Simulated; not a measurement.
These are results of DFT PBE, scalar-relativistic, plane waves, PAW, not measurements. Each cell gets a short relaxation within its symmetry: 420 eV, a coarse mesh through Γ, smearing of 0.2 eV, at most 16 steps to 0.08 eV/Å and 0.8 GPa. No spin polarisation. Energies are free energies per atom, good to about 0.1 eV/atom between metallic cells, end volumes are rough, and groups of ends are read at 0.1 Å.

Two trial cells of MoIr₃, not yet relaxed:

A.

```
Mo Ir
1.0
     0.00000    2.97246    2.97246
     2.97246    0.00000    2.97246
     2.97246    2.97246    0.00000
Mo Ir
1 3
Direct
  0.00000 0.00000 0.00000
  0.50000 0.50000 0.50000
  0.25000 0.25000 0.25000
  0.75000 0.75000 0.75000
```

B.

```
Mo Ir
1.0
     2.86840    0.00000    0.00000
    -1.43420    2.48410    0.00000
     0.00000    0.00000    8.64260
Mo Ir
1 3
Direct
  0.00000 0.00000 0.50000
  0.00000 0.00000 0.00000
  0.66667 0.33333 0.73291
  0.66667 0.33333 0.26709
```

Question: Does the order of the two change on relaxation?

Answer: As given, B is lower by 0.65 eV/atom. Relaxed, B is lower by 0.44 eV/atom, so the order holds. A goes from Fm-3m at 13.1 Å³/atom to Fm-3m at 15.1 Å³/atom and gains 0.34 eV/atom. B goes from P-6m2 at 15.4 Å³/atom to P-6m2 at 14.8 Å³/atom and gains 0.13 eV/atom. The closest pair in A goes from Mo–Ir and Ir–Ir at 2.57 Å to Mo–Ir and Ir–Ir at 2.70 Å. The closest pair in B goes from Mo–Ir at 2.61 Å to Mo–Ir at 2.70 Å. At the end: counting all near atoms (those within 1.25 times the shortest distance at each site; a plus sign parts nearer from farther groups), A has Mo 8+6, Ir 8+6 and B has Mo 12, Ir 12. The lowest end among all the guesses of this search lies 0.21 eV/atom under the better of the two.

These runs have no spin–orbit coupling, which can matter for Ir.

Of two of the runs behind this (PBE cell relaxation; inputs of 4 atoms), the shorter needed 4.2 s of wall time and the longer 16 s, on one thread of Intel Xeon Platinum 8488C (Sapphire Rapids). Launch command: `dft run input.yaml --threads 1 --pin off --max-ram 2560MiB --backend cpu --events-out ev --progress --plain --runs-dir out`. The hosts were shared, and the program was a development build.
